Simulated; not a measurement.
An input:

```yaml
crystal:
  lattice:
    - [2.7699203002, 0.0, 0.0]
    - [0.0, 2.7699203002, 0.0]
    - [0.0, 0.0, 2.7699203002]
  atoms:
    - { symbol: Au, position: [0.0, 0.0, 0.0] }
hamiltonian:
  xc: revpbe
  pseudopotentials:
    kind: paw
    paw:
      Au: "pseudopotentials/Au.paw"
basis:
  ecutwfc: 420
  fft_grid_basis: typed
kpoints:
  mp_grid: { grid: [19, 19, 19], shift: [0, 0, 0] }
magnetization:
  spin_polarized: false
scf:
  occupations: { method: fermi_dirac, width: 0.1 }
```

and its output:

```
Engine: dft, aarch64-unknown-linux-gnu
Pseudopotentials: kind: paw
Pseudopotential: Au, paw, valence charge 19, recommended cutoff 420 eV (normal) 
Functional definition: revPBE
  parameter kappa = 1.245
  parameter beta = 0.06672455060314922
  exchange = pbe_x(kappa = kappa, mu = beta*pi^2/3)
  correlation = pbe_c(beta = beta)
Crystal: 1 atoms, lattice volume = 21.252 Å³
Basis set: ecut = 420 eV, 437 PW (Γ)
Bands: 14, of which v1, the nominal top of the filled ones, is band 10 counted from 1 (9 counted from 0)
Symmetry: 48 space group operations
Space group: Pm-3m (ITA 221), of the structure as read, at distance tolerance 2.8e-5 Å
k-points: 220 of 6859
Non-local potential: Au, projectors of the file, l = 0: 3, l = 1: 2, l = 2: 2, l = 3: 1
PAW form: soft (Blöchl's): semilocal exchange-correlation on the pseudo side does not see the compensation charge
PAW frozen core: Au, regenerated for the run's functional, and the local potential with it (the file was generated under x = pbe(κ = 0.804, μ = 0.2195149727645171), c = pbe(β = 0.06672455060314922))
PAW one-centre angular grid: Au, 590 points (default); XC on 64 Gauss nodes
Initial density: superposition of atomic densities (neutral atoms: chi_scale 0, normalization atom), corrected by the library's trained network
Initial wavefunctions: pseudopotential atomic-orbital guess
Functional: x = revpbe(κ = 1.245, μ = 0.2195149727645171), c = pbe(β = 0.06672455060314922)
SCF iter   1: F=—  HF=-13159.233295 eV  |F-HF|=—  |Δ(HF+E_count)|=         —  Δρ=5.73e-3  dr2=6.83e-3  ethr=1.77e-3  ⟨swp⟩=5.1  Hψ=15909  notcnv=0
SCF iter   2: F=—  HF=-13159.232111 eV  |F-HF|=—  |Δ(HF+E_count)|=   1.18e-3  Δρ=2.24e-3  dr2=9.58e-4  ethr=3.60e-5  ⟨swp⟩=1.0  Hψ=4842  notcnv=0
SCF iter   3: F=—  HF=-13159.231958 eV  |F-HF|=—  |Δ(HF+E_count)|=   1.53e-4  Δρ=4.22e-4  dr2=1.45e-5  ethr=5.04e-6  ⟨swp⟩=2.1  Hψ=4154  notcnv=0
SCF iter   4: F=—  HF=-13159.231964 eV  |F-HF|=—  |Δ(HF+E_count)|=   6.79e-6  Δρ=4.70e-5  dr2=2.24e-7  ethr=7.63e-8  ⟨swp⟩=2.2  Hψ=4893  notcnv=0
iter 5 did not close the SCF: its close was put off for the readings that it lacked (scf_convergence_deferred on its scf_iter line)
SCF iter   5: F=-13159.231965 eV  HF=-13159.231965 eV  |F-HF|=2.21e-9  |Δ(HF+E_count)|=   6.12e-7  Δρ=3.74e-6  dr2=1.93e-9  ethr=1.18e-9  ⟨swp⟩=2.0  Hψ=5088  notcnv=0
SCF iter   6: F=-13159.231965 eV  HF=-13159.231965 eV  |F-HF|=1.38e-10  |Δ(HF+E_count)|=   3.09e-9  Δρ=9.78e-7  dr2=1.88e-10  ethr=1.01e-11  ⟨swp⟩=1.0  Hψ=9123  notcnv=0
SCF 1 converged in 6 iterations: F = -13159.231965 eV  dr2 = 1.88e-10
SCF converged after 6 iterations
Free energy (F): -13159.231965 eV
Harris-Foulkes:  -13159.231965 eV  (|F-HF|=1.38e-10)
Internal energy: -13159.222117 eV  (E = F + TS)
E sigma→0 (E₀):  -13159.227041 eV
Entropy (-TS):   -0.009849 eV (-9.849 meV/atom)
Fermi energy:    15.010946 eV
--- Per-component energies (eV) ---
  E_band       = -297.004056
  E_kinetic    = 604.345253
  E_local      = -2121.497535  (includes V_loc(G=0)·N_el)
  E_nonlocal   = 73.571374
  E_hartree    = 891.155845
  E_xc         = -227.559818
  E_vxc        = -274.213800  (∫ρ·V_xc dr)
  E_paw        = -9716.845549  (= ΣΔE_a)
  E_vpaw       = -361.521672  (= ΣTr[D̂ρ^β])
  E_aug_tail   = 0.001419  (compensation charges beyond the density's cutoff)
  E_ewald      = -2662.358930
  E_core_change = -0.034176  (= ΣΔE_core)
  E_smearing   = -0.009849  (= −TS)
  E_closure    = 0.000000  (closes the sum)
  Σ components = -13159.231965   (vs F -13159.231965, Δ=0.00e0)
```

Time and hardware: the run behind this needed 1.3 s of wall time on 2 threads of Arm Neoverse V2. The host was shared, so the time is rough. The program was a development build.
